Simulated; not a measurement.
# Cs2SnBr6 and K$_{2}$SnBr$_{6}$: one element swapped

```
Br Sn Cs
1.0
     0.00000    5.39701    5.39701
     5.39701    0.00000    5.39701
     5.39701    5.39701    0.00000
Br Sn Cs
6 1 2
Direct
  0.74535 0.25465 0.25465
  0.25465 0.74535 0.25465
  0.25465 0.74535 0.74535
  0.74535 0.25465 0.74535
  0.25465 0.25465 0.74535
  0.74535 0.74535 0.25465
  0.50000 0.50000 0.50000
  0.25000 0.25000 0.25000
  0.75000 0.75000 0.75000
```

All energies were calculated with an electronic-structure code (PBEsol; 420 eV; 4×4×4 Γ-centred mesh; fermi-dirac occupations of width 0.100 eV). Spin: none. Single points at fixed atoms.

Now every Cs is replaced by K on the same fractional sites, and the cell goes from 34.93 to 31.90 Å³ an atom (a = 7.405 Å, b = 7.405 Å, c = 7.405 Å, α = 60.00°, β = 60.00°, γ = 60.00°; 4×4×4 Γ-centred mesh, fermi-dirac occupations of width 0.100 eV).

Task: What changes?

Result: The runs give:

```csv
quantity,Cs2SnBr6,K$_{2}$SnBr$_{6}$
gap on the mesh (eV),1.07,1.31
pressure (GPa),-0.5,1.2
formation energy (eV/atom),-1.258,-1.164
```

Mean Bader charges in e: Cs +0.84 becomes K +0.88; Br -0.54 → -0.57, Sn +1.59 → +1.65. K is about as electronegative as Cs (Pauling 0.82 against 0.79), and the charges barely move. The gap on the mesh goes from 1.07 to 1.31 eV.

Origins: Cs2SnBr6, a known structure type with other elements put in, at an estimated volume; K2SnBr6, a known structure type with other elements put in, at an estimated volume. An invented cell need not be a known compound.

Caveats: atoms and cells are not relaxed; no spin-orbit coupling, which can shift gaps by tenths of an eV; pressure is positive in compression; a dash marks a value that doesn't apply or isn't given.

Timing: two timed runs behind this (inputs of 9 atoms) took 73 s of wall time each, on one thread of Arm Neoverse V2 (where recorded). Some hosts were shared with other jobs. The program was a development build.
